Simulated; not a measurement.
The calculation used DFT PBE, scalar-relativistic, plane waves, PAW. All cells share a 420 eV cutoff and Γ-centred k meshes spaced about 0.3 Å⁻¹ or finer (0.25 for metals, 2π included). No spin polarisation.

Temperature and zero-point effects are left out.

Two forms of YTiGeAs₃ were relaxed alike.

A.

```xyz
6
Lattice="3.3819 1.9525 3.3544 -3.3819 1.9525 3.3544 0.0000 -3.9050 3.3544" Properties=species:S:1:pos:R:3 pbc="T T T"
Y     0.0000    0.0000    6.6675
Ti    0.0000    0.0000    0.2211
Ge    0.0000    0.0000    3.5619
As    2.6635   -0.0003    5.4107
As   -1.3315    2.3069    5.4107
As   -1.3321   -2.3065    5.4107
```

B.

```xyz
6
Lattice="8.5569 -1.9391 0.0000 8.5569 1.9391 0.0000 -0.8668 0.0000 3.9127" Properties=species:S:1:pos:R:3 pbc="T T T"
Y     9.5675    0.0000    2.3534
Ti    4.1939    0.0000    0.8670
Ge   15.6086    0.0000    0.0794
As    1.6193    0.0000    0.4455
As   12.4090    0.0000    2.9187
As    6.6362    0.0000    1.7452
```

**Question.** Which form is favoured at zero pressure, and by what margin per atom?

**Answer.** B is lower, by 114 meV/atom. A has space group R3 (No. 146), 22.1 Å³/atom and no gap on its mesh; B has space group Cm (No. 8), 21.6 Å³/atom and no gap. Counting As atoms around Ge, Ti and Y (those within 1.25 times the shortest such distance or 1.15 times the sum of covalent radii; a plus sign parts nearer from farther groups), A has Y 6, Ti 6, Ge 3 and B has Y 6, Ti 6, Ge 3+3. In A, around Y lie 6 As at 2.95 Å, 1 Ge at 3.11 Å and 1 Ti at 3.62 Å; Ti is surrounded by 3 As at 2.58 Å, 3 As at 2.77 Å, 1 Ge at 3.34 Å and 1 Y at 3.62 Å; Ge has 3 As at 2.57 Å and 1 Y at 3.11 Å; As is surrounded by 1 Ge at 2.57 Å, 1 Ti at 2.58 Å, 1 Ti at 2.77 Å and 2 Y at 2.95 Å. In B, Y has 6 As at 2.79–2.99 Å; Ti has 6 As at 2.60–2.84 Å; Ge is surrounded by 3 As at 2.57–2.59 Å and 3 As at 3.00–3.15 Å; around As on its first site lie 1 Ti at 2.61 Å, 4 Y at 2.79–2.80 Å and 1 Ge at 3.15 Å; 2 more sites not described. Both come from trial cells of a structure search.

Trial moments fell under 0.15 μB along the way in Cm; another start might hold them. With atoms moved at random, B came back. A had no clear such test and can be a saddle point.

Wall-clock times, where recorded: PBE single point (6 atoms), 42 s on one thread; PBE cell relaxation (2 runs, 6 atoms), 94 s to 8.5 min each on one thread; PBE phonon run, 43 min on 3 threads. They ran on Intel Xeon at 2.7 GHz. Launch command of the longest: `dft run input.yaml --threads 3 --pin off --max-ram 7680MiB --backend cpu --events-out ev --progress --plain --runs-dir out`. This isn't a like-for-like benchmark. The hosts were shared, and the program was a development build.
